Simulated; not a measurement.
# O on Cu(110): change of the work function

How does O on the hollow site change the work function of Cu(110) as the layer fills?

Calculated with an electronic-structure code; plane-wave DFT, PBE, built-in PAW.

This is a report of a sequence of runs, with most program output left out.

### Step 1. Starting point

The cell holds 4 atoms: 4 Cu. Cell: a = 3.610 Å, b = 2.553 Å, c = 21.829 Å, α = 90.0°, β = 90.0°, γ = 90.0°. Vacuum lies along c.

### Step 2. The clean slab

The bare slab comes first, as the zero from which every change is counted. The two lowest layers are held at bulk places and the upper ones relax. The dipole correction removes the false field that a one-sided slab makes across the periodic vacuum, so each face gets a flat vacuum level of its own.

input.yaml reads:

```yaml
crystal:
  lattice:
    - [3.61, 0.0, 0.0]
    - [0.0, 2.5526554801, 0.0]
    - [0.0, 0.0, 21.8289832201]
  atoms:
    - { symbol: Cu, position: [0.5, 0.5, 0.412295887] }
    - { symbol: Cu, position: [0.0, 0.0, 0.4707652957] }
    - { symbol: Cu, position: [0.5, 0.5, 0.5292347043] }
    - { symbol: Cu, position: [0.0, 0.0, 0.587704113] }
kpoints:
  mp_grid: { grid: [12, 12, 1] }
hamiltonian:
  xc: pbe
scf:
  occupations: { method: fermi_dirac, width: 0.1 }
  convergence: { dr2_threshold: 1.0e-08 }
efield:
  axis: 3
  dipole_correction: true
  ramp_position: 0.97
  ramp_width: 0.06
relax:
  f_tol: 0.02
  max_steps: 60
  constraints: [{ sites: [0, 1] }]
output:
  write_potential: true
  write_density: true
  volumetric_format: npy
```

The run is started by

```console
$ dft run input.yaml --threads 4 --pin off --max-ram 16384MiB --backend cpu --events-out ev --progress --plain --runs-dir out
```

Elapsed: 37 s, on 4 threads of Arm Neoverse V1, shared host; peak memory 0.68 GiB.

Step by step:

```csv
step,energy less that of the first step (eV),largest force component (eV/Å)
1,0.0000,0.4337
2,-0.0113,0.3031
3,-0.0216,0.0062
```

Forces are held to the 4 operations that the run works with; a distortion that breaks them can't arise in this run.

The atoms that moved most (Å):

```csv
atom,dx,dy,dz,length
Cu3,0.000,0.000,0.076,0.076
Cu4,0.000,0.000,-0.034,0.034
```

The relaxed structure:

```xyz
4
Lattice="3.6100 0.0000 0.0000 0.0000 2.5527 0.0000 0.0000 0.0000 21.8290" Properties=species:S:1:pos:R:3
Cu    1.8050    1.2763    9.0000
Cu    0.0000    0.0000   10.2763
Cu    1.8050    1.2763   11.6287
Cu    0.0000    0.0000   12.7950
```

This step gave:

```yaml
energy_at_zero_smearing: -26498.8397 eV
work_function_upper_face: 4.434 eV
dipole_along_the_normal: -3.62e-4 e·Å
```

Running mean over 1.276 Å of the planar mean; the ramp of the sawtooth is left out. Table of electron's electrostatic potential energy less the Fermi level by z:

```csv
z (Å),electron's electrostatic potential energy less the Fermi level (eV)
2.91,4.43
3.35,4.43
3.78,4.43
4.22,4.43
4.66,4.43
5.09,4.42
5.53,4.42
5.97,4.41
6.40,4.37
6.84,4.26
7.28,3.93
7.71,2.84
8.15,-0.361
8.59,-4.66
9.02,-7.63
9.46,-8.48
9.90,-8.65
10.33,-8.48
10.77,-8.18
11.06,-8.21
11.50,-8.77
11.93,-9.61
12.37,-9.54
12.81,-8.07
13.24,-4.48
13.68,-0.0706
14.12,2.99
14.55,3.97
14.99,4.27
15.43,4.38
15.86,4.41
16.30,4.43
16.74,4.43
17.17,4.43
17.61,4.43
18.05,4.43
18.48,4.43
18.92,4.43
```

The relaxation took 3 steps and lowered the energy by 0.022 eV; the largest force on the free atoms ends at 0.0062 eV/Å.

The work function of the upper face is 4.43 eV.

### Step 3. Adsorbate added, k-mesh 4×4×1, coverage 0.111 ML

System of this step: Cu36O (O/Cu(110)). The cell holds 37 atoms: 36 Cu and 1 O. Its edges and angles: a = 10.830 Å, b = 7.658 Å, c = 22.395 Å, α = 90.0°, β = 90.0°, γ = 90.0°. Vacuum lies along c.

The clean slab as it ended is repeated in the plane and the adsorbate is set on one face; the cell's size fixes the coverage, and the k-mesh shrinks with it to keep the sampling density about even. Adsorbate and upper layers relax, since the dipole depends on the height.

input.yaml reads:

```yaml
crystal:
  lattice:
    - [10.83, 0.0, 0.0]
    - [0.0, 7.6579664403, 0.0]
    - [0.0, 0.0, 22.3950408427]
  atoms:
    - { symbol: Cu, position: [0.1666666667, 0.1666666667, 0.4018746857] }
    - { symbol: Cu, position: [0.0, 0.0, 0.4588662201] }
    - { symbol: Cu, position: [0.1666666667, 0.1666666667, 0.5192531577] }
    - { symbol: Cu, position: [0.0, 0.0, 0.5713336686] }
    - { symbol: Cu, position: [0.1666666667, 0.5, 0.4018746857] }
    - { symbol: Cu, position: [0.0, 0.3333333333, 0.4588662201] }
    - { symbol: Cu, position: [0.1666666667, 0.5, 0.5192531577] }
    - { symbol: Cu, position: [0.0, 0.3333333333, 0.5713336686] }
[... 25 atom lines left out ...]
    - { symbol: Cu, position: [0.6666666667, 0.6666666667, 0.4588662201] }
    - { symbol: Cu, position: [0.8333333333, 0.8333333333, 0.5192531577] }
    - { symbol: Cu, position: [0.6666666667, 0.6666666667, 0.5713336686] }
    - { symbol: O, position: [0.1666666667, 0.1666666667, 0.5981253143] }
kpoints:
  mp_grid: { grid: [4, 4, 1] }
hamiltonian:
  xc: pbe
scf:
  occupations: { method: fermi_dirac, width: 0.1 }
  convergence: { dr2_threshold: 1.0e-08 }
efield:
  axis: 3
  dipole_correction: true
  ramp_position: 0.97
  ramp_width: 0.06
relax:
  f_tol: 0.02
  max_steps: 60
  constraints:
    - { sites: [0, 1, 4, 5, 8, 9, 12, 13, 16, 17, 20, 21, 24, 25, 28, 29, 32, 33] }
output:
  write_potential: true
  write_density: true
  volumetric_format: npy
```

Wall time 42 min (4 threads); peak memory 13 GiB; 2.6 h of CPU time.

This run has no spin polarisation, although Cu can carry a moment.

Relaxation path:

```csv
step,energy less that of the first step (eV),largest force component (eV/Å)
1,0.0000,2.7205
2,-0.1475,1.9686
3,-0.4271,0.5012
4,-0.4519,0.1837
5,-0.4569,0.0354
6,-0.4574,0.0082
```

The run keeps the 4 symmetry operations that it works with, so distortions that break them were not tested.

The atoms that moved most (Å):

```csv
atom,dx,dy,dz,length
Cu3,0.000,0.000,-0.222,0.222
Cu16,-0.200,-0.010,0.078,0.215
Cu20,-0.200,0.010,0.078,0.215
Cu4,0.200,-0.010,0.078,0.215
Cu8,0.200,0.010,0.078,0.215
Cu11,0.000,-0.036,-0.107,0.113
Cu7,0.000,0.036,-0.107,0.113
Cu27,0.082,0.000,0.063,0.103
```

Final coordinates:

```cif
data_structure
_symmetry_space_group_name_H-M 'P 1'
_symmetry_Int_Tables_number 1
_cell_length_a 10.8300
_cell_length_b 7.6580
_cell_length_c 22.3950
_cell_angle_alpha 90.000
_cell_angle_beta 90.000
_cell_angle_gamma 90.000
_cell_volume 1857.35
loop_
_atom_site_label
_atom_site_type_symbol
_atom_site_fract_x
_atom_site_fract_y
_atom_site_fract_z
_atom_site_occupancy
Cu1 Cu 0.16667 0.16667 0.40187 1
Cu2 Cu 0.00000 0.00000 0.45887 1
Cu3 Cu 0.16667 0.16667 0.50935 1
Cu4 Cu 0.01846 0.99871 0.57483 1
Cu5 Cu 0.16667 0.50000 0.40187 1
Cu6 Cu 0.00000 0.33333 0.45887 1
Cu7 Cu 0.16667 0.50473 0.51449 1
Cu8 Cu 0.01846 0.33463 0.57483 1
Cu9 Cu 0.16667 0.83333 0.40187 1
Cu10 Cu 0.00000 0.66667 0.45887 1
Cu11 Cu 0.16667 0.82860 0.51449 1
Cu12 Cu 0.00617 0.66667 0.57158 1
Cu13 Cu 0.50000 0.16667 0.40187 1
Cu14 Cu 0.33333 0.00000 0.45887 1
Cu15 Cu 0.49246 0.16667 0.52206 1
Cu16 Cu 0.31487 0.99871 0.57483 1
Cu17 Cu 0.50000 0.50000 0.40187 1
Cu18 Cu 0.33333 0.33333 0.45887 1
Cu19 Cu 0.49340 0.49573 0.52207 1
Cu20 Cu 0.31487 0.33463 0.57483 1
Cu21 Cu 0.50000 0.83333 0.40187 1
Cu22 Cu 0.33333 0.66667 0.45887 1
Cu23 Cu 0.49340 0.83760 0.52207 1
Cu24 Cu 0.32716 0.66667 0.57158 1
Cu25 Cu 0.83333 0.16667 0.40187 1
Cu26 Cu 0.66667 0.00000 0.45887 1
Cu27 Cu 0.84087 0.16667 0.52206 1
Cu28 Cu 0.66667 0.00089 0.56977 1
Cu29 Cu 0.83333 0.50000 0.40187 1
Cu30 Cu 0.66667 0.33333 0.45887 1
Cu31 Cu 0.83993 0.49573 0.52207 1
Cu32 Cu 0.66667 0.33244 0.56977 1
Cu33 Cu 0.83333 0.83333 0.40187 1
Cu34 Cu 0.66667 0.66667 0.45887 1
Cu35 Cu 0.83993 0.83760 0.52207 1
Cu36 Cu 0.66667 0.66667 0.56890 1
O37 O 0.16667 0.16667 0.60080 1
```

Numbers from this step:

| Property | Result |
| --- | --- |
| energy at zero smearing | -239055.9776 eV |
| work function, upper face | 4.556 eV |
| work function, lower face | 4.392 eV |
| dipole along the normal | -0.07552 e·Å |
| step between the vacuum levels | 0.1648 eV |

Running mean over 1.276 Å of the planar mean; the ramp of the sawtooth is left out. Electron's electrostatic potential energy less the Fermi level against z:

```csv
z (Å),electron's electrostatic potential energy less the Fermi level (eV)
3.0,4.39
3.5,4.39
4.0,4.39
4.5,4.39
5.0,4.39
5.5,4.38
6.0,4.37
6.5,4.32
7.0,4.14
7.5,3.50
8.0,0.926
8.5,-3.85
9.0,-7.51
9.5,-8.50
10.0,-8.67
10.5,-8.43
11.0,-8.21
11.5,-8.59
12.0,-9.35
12.5,-9.21
13.0,-7.18
13.5,-2.57
14.0,1.98
14.5,3.92
15.0,4.39
15.5,4.51
16.0,4.54
16.5,4.55
17.0,4.56
17.5,4.56
18.0,4.56
18.5,4.56
19.0,4.56
```

The relaxation took 6 steps and lowered the energy by 0.46 eV; the largest force on the free atoms ends at 0.0082 eV/Å.

The covered face has 4.56 eV, +0.12 eV against the clean one; the bare back face has moved by -0.04 eV, a measure of how thin the slab is.

### Step 4. The covered slab, k-mesh 6×6×1, coverage 0.25 ML

System of this step: Cu16O (O/Cu(110)). The cell holds 17 atoms: 16 Cu and 1 O. Cell: a = 7.220 Å, b = 5.105 Å, c = 22.395 Å, α = 90.0°, β = 90.0°, γ = 90.0°. Vacuum lies along c.

Another coverage, to see how the dipoles act on each other as their distance changes.

input.yaml reads:

```yaml
crystal:
  lattice:
    - [7.22, 0.0, 0.0]
    - [0.0, 5.1053109602, 0.0]
    - [0.0, 0.0, 22.3950408427]
  atoms:
    - { symbol: Cu, position: [0.25, 0.25, 0.4018746857] }
    - { symbol: Cu, position: [0.0, 0.0, 0.4588662201] }
    - { symbol: Cu, position: [0.25, 0.25, 0.5192531577] }
    - { symbol: Cu, position: [0.0, 0.0, 0.5713336686] }
    - { symbol: Cu, position: [0.25, 0.75, 0.4018746857] }
    - { symbol: Cu, position: [0.0, 0.5, 0.4588662201] }
    - { symbol: Cu, position: [0.25, 0.75, 0.5192531577] }
    - { symbol: Cu, position: [0.0, 0.5, 0.5713336686] }
    - { symbol: Cu, position: [0.75, 0.25, 0.4018746857] }
    - { symbol: Cu, position: [0.5, 0.0, 0.4588662201] }
    - { symbol: Cu, position: [0.75, 0.25, 0.5192531577] }
    - { symbol: Cu, position: [0.5, 0.0, 0.5713336686] }
    - { symbol: Cu, position: [0.75, 0.75, 0.4018746857] }
    - { symbol: Cu, position: [0.5, 0.5, 0.4588662201] }
    - { symbol: Cu, position: [0.75, 0.75, 0.5192531577] }
    - { symbol: Cu, position: [0.5, 0.5, 0.5713336686] }
    - { symbol: O, position: [0.25, 0.25, 0.5981253143] }
kpoints:
  mp_grid: { grid: [6, 6, 1] }
hamiltonian:
  xc: pbe
scf:
  occupations: { method: fermi_dirac, width: 0.1 }
  convergence: { dr2_threshold: 1.0e-08 }
efield:
  axis: 3
  dipole_correction: true
  ramp_position: 0.97
  ramp_width: 0.06
relax:
  f_tol: 0.02
  max_steps: 60
  constraints: [{ sites: [0, 1, 4, 5, 8, 9, 12, 13] }]
output:
  dos: { projected: true, e_range: [-8, 4] }
  write_potential: true
  write_density: true
  volumetric_format: npy
  elf: true
```

The job ended after 9.5 min (4 threads; peak memory 4.3 GiB).

Relaxation path:

```csv
step,energy less that of the first step (eV),largest force component (eV/Å)
1,0.0000,2.7058
2,-0.1435,1.9566
3,-0.4074,0.4986
4,-0.4273,0.1282
5,-0.4322,0.0285
6,-0.4323,0.0052
```

The run keeps the 4 symmetry operations that it works with, so distortions that break them were not tested.

The atoms that moved most (Å):

```csv
atom,dx,dy,dz,length
Cu15,0.000,0.000,0.242,0.242
Cu3,0.000,0.000,-0.229,0.229
Cu12,-0.171,0.001,0.052,0.178
Cu16,-0.171,-0.001,0.052,0.178
Cu8,0.171,-0.001,0.052,0.178
Cu4,0.171,0.001,0.052,0.178
Cu7,0.000,0.000,-0.158,0.158
Cu11,0.000,0.000,0.089,0.089
```

Final coordinates:

```
Cu O
1.0
     7.22000    0.00000    0.00000
     0.00000    5.10531    0.00000
     0.00000    0.00000   22.39504
Cu O
16 1
Direct
  0.25000 0.25000 0.40187
  0.00000 0.00000 0.45887
  0.25000 0.25000 0.50903
  0.02364 0.00015 0.57366
  0.25000 0.75000 0.40187
  0.00000 0.50000 0.45887
  0.25000 0.75000 0.51219
  0.02364 0.49985 0.57366
  0.75000 0.25000 0.40187
  0.50000 0.00000 0.45887
  0.75000 0.25000 0.52321
  0.47636 0.00015 0.57366
  0.75000 0.75000 0.40187
  0.50000 0.50000 0.45887
  0.75000 0.75000 0.53007
  0.47636 0.49985 0.57366
  0.25000 0.25000 0.59907
```

Numbers from this step:

- energy at zero smearing: -106561.7720 eV
- work function, upper face: 4.741 eV
- work function, lower face: 4.337 eV
- dipole along the normal: -0.08233 e·Å
- step between the vacuum levels: 0.4041 eV

The density of states has structure finer than the step of the table below, so its rows give means over 0.25 eV, whole bins alone (the curve runs from -8 to 1.98 eV). Peaks (eV: height): -3.310: 60.4, -2.860: 98.0, -2.500: 109, -2.380: 87.1, -2.260: 81.9, -1.710: 133, -1.500: 89.9.

Table of density of states by energy, zero at the Fermi level; means over each step:

```csv
energy (eV),density of states (states/eV a cell)
-7.75,1.95
-7.50,1.52
-7.25,1.48
-7.00,1.93
-6.75,2.01
-6.50,2.60
-6.25,1.90
-6.00,2.92
-5.75,6.81
-5.50,5.11
-5.25,10.8
-5.00,7.20
-4.75,7.86
-4.50,15.7
-4.25,19.3
-4.00,21.3
-3.75,28.8
-3.50,34.3
-3.25,42.3
-3.00,52.9
-2.75,59.9
-2.50,66.4
-2.25,61.3
-2.00,56.5
-1.75,97.0
-1.50,78.2
-1.25,13.5
-1.00,12.8
-0.75,4.03
-0.50,7.09
-0.25,6.92
0.00,5.06
0.25,6.04
0.50,5.62
0.75,7.54
1.00,4.89
1.25,3.59
1.50,6.15
1.75,5.19
```

Projected DOS per atom over height of the atomic layer and energy from the Fermi level. Layers: Cu4 Cu4 Cu3 Cu Cu4 O from below.

Ten even steps from '_' (0.04 states/eV) to '@' (5.99 states/eV), each cell a mean:
```
____________
____________
____________
____________
____________
__________..
________....
**======++..
@@++++**@@__
##++==****__
++**++##**__
--++==++--__
..==--::..__
..::--......
__..::____..
____..____::
__________::
__________..
____________
____________
____________
____________
```
Columns: height of the atomic layer (Å) from 9 to 13.4 (not evenly spaced); rows upwards: energy from the Fermi level (eV) from -7.96 to 1.95.

Valence density in the ca plane at fractional y = 0.250, with atoms of Cu and O within 0.2 Å of it. It is the smooth field of the valence electrons, not physical close to the nuclei.

Ten steps, logarithmic in the rise over the least value, from '0' (0 e/Å³) to '9' (48 e/Å³), each cell a mean:
```
00000000000000000000000000000000000000000000
00000000000000000000000000000000000000000000
00000000012321001232100000000000000000000000
00000000036752001577310000000000000000000000
00000000148972002798410000000000000000000000
00000000036752001576310000000000000000000000
00000000012321001232100000000000000000000000
00000000000000000000000000000000000000000000
00000000000000000000000000000000000000000000
00000000000000000000000000000000000000000000
00000000000000000000000000000000000000000000
00000000001110001111011110000000000000000000
00000000024531113552113321000000000000000000
00000000148962125985124542000000000000000000
00000000148962125985124542000000000000000000
00000000024531113542113321000000000000000000
00000000001110001111011110000000000000000000
00000000000000000000000000000000000000000000
00000000000000000000000000000000000000000000
```
Columns run along c (16.0 Å, from fractional 0.23 to 0.94 of the cell), rows up along a (7.2 Å). Atoms in or near the plane, at fractional coordinates: Cu at (0.40, 0.25), Cu at (0.51, 0.25), Cu at (0.40, 0.75), Cu at (0.52, 0.75), O at (0.60, 0.25).

Electrostatic potential energy in the ca plane at fractional y = 0.250, with atoms of Cu and O within 0.2 Å of it. With pseudopotentials it is smooth inside the atoms' cores, unlike the true potential.

Values in eV, 10 rows by 16 columns, each cell a mean:
```
  5   5   5   3   2   1   2   1   2   4   5   5   5   5   5   5
  5   5   4 -15 -21   1 -23 -12   4   5   5   5   5   5   5   5
  5   5   3 -29 -38  -1 -41 -25   4   5   5   5   5   5   5   5
  5   5   4  -7 -11   1 -13  -5   4   5   5   5   5   5   5   5
  5   5   5   4   2   1   3   1   2   4   5   5   5   5   5   5
  5   5   5   3   2   1   1   1   1   5   5   5   5   5   5   5
  5   5   3 -15 -21  -4 -29  -4 -15   4   5   5   5   5   5   5
  5   5   3 -29 -38 -12 -47 -14 -41   0   5   5   5   5   5   5
  5   5   4  -7 -11  -1 -17  -1  -5   5   5   5   5   5   5   5
  5   5   5   4   2   0   2   1   1   5   5   5   5   5   5   5
```
Columns run along c (16.0 Å, from fractional 0.23 to 0.94 of the cell; values clipped at the 3rd and 97th percentile), rows up along a (7.2 Å). Atoms in or near the plane, at fractional coordinates: Cu at (0.40, 0.25), Cu at (0.51, 0.25), Cu at (0.40, 0.75), Cu at (0.52, 0.75), O at (0.60, 0.25).

ELF in the ca plane at fractional y = 0.250, with atoms of Cu and O within 0.2 Å of it. It is the smooth field of the valence electrons, not physical close to the nuclei.

Ten even steps from '0' (0.00) to '9' (0.84), each cell a mean:
```
00000001112333222222222211000000000000000000
00000001111223332222233221000000000000000000
00000011112222322222223211000000000000000000
00000011124632222364222210000000000000000000
00000011137952222597322210000000000000000000
00000011124632222354222210000000000000000000
00000011112222322222223211000000000000000000
00000001111223332222233221000000000000000000
00000001112333222222222211000000000000000000
00000000112332222222222111000000000000000000
00000001112233332222211211000000000000000000
00000001111222332221224554200000000000000000
00000001113322322332258997410000000000000000
00000001126842223872278699620000000000000000
00000001126842223872278699620000000000000000
00000001112322322332258997410000000000000000
00000001111222332221224554200000000000000000
00000001112233332222211111000000000000000000
00000000112332222222222111000000000000000000
```
Columns run along c (16.0 Å, from fractional 0.23 to 0.94 of the cell), rows up along a (7.2 Å). Atoms in or near the plane, at fractional coordinates: Cu at (0.40, 0.25), Cu at (0.51, 0.25), Cu at (0.40, 0.75), Cu at (0.52, 0.75), O at (0.60, 0.25).

The relaxation took 6 steps and lowered the energy by 0.43 eV; the largest force on the free atoms ends at 0.0052 eV/Å.

By hand: a sheet of dipoles makes a step −p/(ε₀A) in the electron's potential. With e/ε₀ = 180.95 V·Å, p = -0.08233 e·Å and A = 36.86 Å², that is −180.95 × (-0.08233) / 36.86 = +0.404 eV, and the two vacuum levels of the run differ by +0.404 eV.

The covered face has 4.74 eV, +0.31 eV against the clean one; the bare back face has moved by -0.09 eV, a measure of how thin the slab is.

(Continued in part 2 of 2.)

[Logs are printed without paths, hosts, clocks, repeated set-up lines and the standing remarks that a program may print on its own settings, such as how far it seeks lower states.]

[Hosts, paths, dates, database ids (printed as entryN), source tags and the programs' standing remarks are cut or masked in the printed files.]

[Maps of the electrostatic potential energy from the program leave out the sawtooth potential of an applied field or a dipole correction, so their vacuum need not be flat; planar profiles and work functions include it.]
